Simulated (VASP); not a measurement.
Here is a VASP 6.6.1 calculation.

File POSCAR:

```
InGaAs2
1.0
    0.0000000000     -2.9643263600     -2.9643263600
   -2.9643263600      0.0000000000     -2.9643263600
    2.9643263600      2.9643263600     -5.9286527100
Ga In As
1 1 2
Direct
    0.6250000000      0.6250000000      0.1250000000
    0.1250000000      0.1250000000      0.6250000000
    0.5000000000      0.5000000000      0.5000000000
    0.0000000000      0.0000000000      0.0000000000
```

File INCAR.step1:

```
  PREC = Accurate
  ENCUT = 520
  EDIFF = 1E-6
  ISMEAR = 0
  SIGMA = 0.02
  LREAL = F
  LASPH = T
  NELM = 100
  ALGO = Normal
  ISIF = 2
  LWAVE = F
  LCHARG = T
  GGA = PS
  NBANDS = 26
```

Contents of KPOINTS.step1:

```
Automatic mesh
0
Gamma
  9 9 9
```

INCAR.step2

```
  PREC = Accurate
  ENCUT = 520
  EDIFF = 1E-6
  ISMEAR = 0
  SIGMA = 0.05
  LREAL = F
  LASPH = T
  NELM = 100
  ALGO = Normal
  ISIF = 2
  LWAVE = F
  LCHARG = F
  GGA = PS
  NBANDS = 26
  ICHARG = 11
```

The input KPOINTS.step2:

```
path GLB1,BZGX,QFP1Z,LP
20
line-mode
reciprocal
 0.0000000000  0.0000000000  0.0000000000  G
 0.0000000000 -0.5000000000  0.0000000000  L

 0.0000000000 -0.5000000000  0.0000000000  L
 0.3750000001 -0.3125000000  0.1875000000  B1

 0.3125000000 -0.3125000000  0.5000000000  B
 0.0000000000  0.0000000000  0.5000000000  Z

 0.0000000000  0.0000000000  0.5000000000  Z
 0.0000000000  0.0000000000  0.0000000000  G

 0.0000000000  0.0000000000  0.0000000000  G
 0.3437500000 -0.3437500000  0.0000000000  X

 0.3437500000 -0.3125000000  0.3437500000  Q
 0.5000000000  0.0000000000  0.5000000000  F

 0.5000000000  0.0000000000  0.5000000000  F
 0.4687499999  0.0000000000  0.6562500000  P1

 0.4687499999  0.0000000000  0.6562500000  P1
 0.0000000000  0.0000000000  0.5000000000  Z

 0.0000000000 -0.5000000000  0.0000000000  L
 0.0000000000 -0.4687499999  0.3437500000  P
```

Potentials or basis: VASP PAW PBE potentials, release 64 (Ga_d, In_d, As).

Run with:

```bash
$ cat potpaw_PBE.64/Ga_d/POTCAR potpaw_PBE.64/In_d/POTCAR potpaw_PBE.64/As/POTCAR > POTCAR
$ cp INCAR.step1 INCAR
$ cp KPOINTS.step1 KPOINTS
$ mpirun -np 1 vasp_std > vasp.out
$ cp INCAR.step2 INCAR
$ cp KPOINTS.step2 KPOINTS
$ mpirun -np 1 vasp_std > vasp.out
```

Question: Predict the band gap along the path.

Answer: None (metal or under the smearing width).

Levels at the corners of the path, in eV from the Fermi level:
| point | band 14 | band 15 | band 16 | band 17 | band 18 | band 19 | band 20 | band 21 | band 22 | band 23 |
| --- | --- | --- | --- | --- | --- | --- | --- | --- | --- | --- |
| Γ | -1.04 | -1.04 | -0.38 | -0.02 | 0.00 | 0.00 | 0.90 | 3.68 | 3.68 | 3.71 |
| L | -5.64 | -2.91 | -2.86 | -1.87 | -1.79 | 1.89 | 2.36 | 3.95 | 4.55 | 5.70 |
| L | -5.64 | -2.91 | -2.86 | -1.87 | -1.79 | 1.89 | 2.36 | 3.95 | 4.55 | 5.70 |
| B1 | -5.79 | -3.38 | -3.29 | -1.93 | -1.89 | 2.17 | 2.56 | 4.62 | 5.03 | 5.91 |
| B | -5.79 | -3.38 | -3.29 | -1.93 | -1.89 | 2.17 | 2.56 | 4.62 | 5.03 | 5.91 |
| Z | -3.81 | -0.71 | -0.71 | -0.51 | -0.51 | 0.78 | 1.48 | 4.24 | 4.24 | 4.77 |
| Z | -3.81 | -0.71 | -0.71 | -0.51 | -0.51 | 0.78 | 1.48 | 4.24 | 4.24 | 4.77 |
| Γ | -1.04 | -1.04 | -0.38 | -0.02 | 0.00 | 0.00 | 0.90 | 3.68 | 3.68 | 3.71 |
| Γ | -1.04 | -1.04 | -0.38 | -0.02 | 0.00 | 0.00 | 0.90 | 3.68 | 3.68 | 3.71 |
| X | -5.78 | -3.53 | -3.19 | -2.06 | -1.83 | 2.06 | 3.17 | 4.07 | 5.05 | 5.75 |
| Q | -5.78 | -3.53 | -3.19 | -2.06 | -1.83 | 2.06 | 3.17 | 4.07 | 5.05 | 5.75 |
| F | -5.99 | -2.41 | -2.41 | -1.03 | -1.03 | 0.67 | 1.45 | 1.88 | 4.55 | 4.56 |
| F | -5.99 | -2.41 | -2.41 | -1.03 | -1.03 | 0.67 | 1.45 | 1.88 | 4.55 | 4.56 |
| P1 | -5.88 | -2.48 | -2.32 | -1.72 | -1.16 | 1.27 | 1.64 | 2.18 | 4.32 | 4.83 |
| P1 | -5.88 | -2.48 | -2.32 | -1.72 | -1.16 | 1.27 | 1.64 | 2.18 | 4.32 | 4.83 |
| Z | -3.81 | -0.71 | -0.71 | -0.51 | -0.51 | 0.78 | 1.48 | 4.24 | 4.24 | 4.77 |
| L | -5.64 | -2.91 | -2.86 | -1.87 | -1.79 | 1.89 | 2.36 | 3.95 | 4.55 | 5.70 |
| P | -5.88 | -2.48 | -2.32 | -1.72 | -1.16 | 1.27 | 1.64 | 2.18 | 4.32 | 4.83 |

Caveat: the log is that of the step along the path at fixed density, whose energy, stress, charges and moments have no meaning; spin-orbit coupling is left out, which moves the levels of the heavy elements.

The PBEsol band structure behind this (4 atoms in its input) needed 5.7 min (wall time) on one MPI rank of Intel Xeon Platinum 8488C (Sapphire Rapids). The host was shared, so the time is rough.
